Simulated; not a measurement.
TlI in the h-MgO-type structure was relaxed with 3 functionals in a plane-wave code, cell and atoms free, the symmetry of the start kept (meshes: PBE 6×6×4, r2SCAN 6×6×4, PBEsol 6×6×4). Computed, not measured; no magnetism was allowed, and whether the structure is a known phase isn't checked.

The r2SCAN result:
```
Tl I
1.0
     5.98603    0.00000    0.00000
    -2.99301    5.18405    0.00000
     0.00000    0.00000    7.03075
Tl I
2 2
Direct
  0.33333 0.66667 0.25000
  0.66667 0.33333 0.75000
  0.66667 0.33333 0.25000
  0.33333 0.66667 0.75000
```

The symmetry is P6_3/mmc (No. 194, hexagonal); conventional cell a = 5.986 Å, c = 7.031 Å, 54.54 Å³ an atom. Around Tl lie 5 I at 3.46–3.52 Å; around I lie 5 Tl at 3.46–3.52 Å.

(1) Order the functionals by the relaxed volume, smallest first.
A. r2SCAN
B. PBE
C. PBEsol

(2) What lattice does PBE give?

(3) How does the cell change with PBEsol?

(4) Held at the r2SCAN cell, what mean stress does PBE find, and does its sign point to its own minimum?

## Answers

(1) C (51.14 Å³/atom), A (54.54 Å³/atom), B (55.98 Å³/atom).

(2) a = 6.028 Å, c = 7.115 Å; the volume differs by +2.6 % from r2SCAN's. Tl has 5 I at 3.48–3.56 Å; I has 5 Tl at 3.48–3.56 Å.

(3) a = 5.858 Å, c = 6.883 Å; the volume differs by -6.2 % from r2SCAN's. Tl is surrounded by 5 I at 3.38–3.44 Å; I is surrounded by 5 Tl at 3.38–3.44 Å.

(4) Yes. PBE +0.29 GPa, and its relaxed volume is +2.6 % from r2SCAN's. Compression counts positive, so a positive stress asks for a larger cell.

Wall-clock times with 4 atoms in the input: PBE band structure, 30 s; PBEsol relaxation, 38 s; r2SCAN relaxation, 90 s; PBE relaxation, 99 s. They ran on 2 threads (processor not recorded). This isn't a like-for-like benchmark. The program was a development build.
